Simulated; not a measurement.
**YbP: relaxation of cell and atoms**

Method: DFT, PBE, PAW with the program's default frozen-core files, scalar-relativistic.

Command: `dft run input.yaml --threads 1 --pin off --max-ram 2048MiB --backend cpu --events-out ev --progress --plain --runs-dir out` The run took about 5.6 s on 1 thread of a shared machine.

```yaml
crystal:
  lattice:
    - [0.0, 2.6805953728, 2.6805953728]
    - [2.6805953728, 0.0, 2.6805953728]
    - [2.6805953728, 2.6805953728, 0.0]
  atoms:
    - { symbol: Yb, position: [0.0, 0.0, 0.0] }
    - { symbol: P, position: [0.5, 0.5, 0.5] }
kpoints:
  mp_grid: { grid: [11, 11, 11] }
scf:
  occupations: { method: fermi_dirac, width: 0.03 }
hamiltonian:
  xc: pbe
  pseudopotentials: { kind: paw }
output:
  forces: true
  stress: true
  write_density: true
  write_potential: true
  elf: true
  volumetric_format: npy
relax:
  f_tol: 0.005
  max_steps: 80
  cell: {}
```

Semilocal functionals without a Hubbard term describe localised f shells poorly; where the shell is localised, the real material differs.

Spin–orbit coupling is left out, though it moves levels of the heavy atoms by tenths of an eV or more.

The cell is built from the rocksalt type as a first guess.

The cutoff is 420 eV; energies and pressures of the walk include the program's estimate of the Pulay term.

Each frame lists the cell vectors (Å), then Cartesian positions (Å); symmetry keeps all forces zero. Free energies count from the first step, -14552.9012 eV.

The walk took 5 evaluations in all; steps that aren't listed are left out.

Step 1: E = 0.0 meV, P = 11.91 GPa

```
cell 0.0000 2.6806 2.6806 2.6806 0.0000 2.6806 2.6806 2.6806 0.0000
Yb    0.0000    0.0000    0.0000
P     2.6806    2.6806    2.6806
```

Step 2: E = -188.1 meV, P = -0.36 GPa

```
cell 0.0000 2.8113 2.8113 2.8113 0.0000 2.8113 2.8113 2.8113 0.0000
Yb    0.0000    0.0000    0.0000
P     2.8113    2.8113    2.8113
```

How does the relaxation end?

It converges, with a = 5.612 Å, b = 5.612 Å, c = 5.612 Å, α = 90.00°, β = 90.00°, γ = 90.00° (conventional cell, space group Fm-3m). The last solve (on a basis chosen afresh for the final cell, so its energy is not quite comparable) gives E = -189.6 meV, P = 0.05 GPa:
```
cell 0.0000 2.8062 2.8062 2.8062 0.0000 2.8062 2.8062 2.8062 0.0000
Yb    0.0000    0.0000    0.0000
P     2.8062    2.8062    2.8062
```
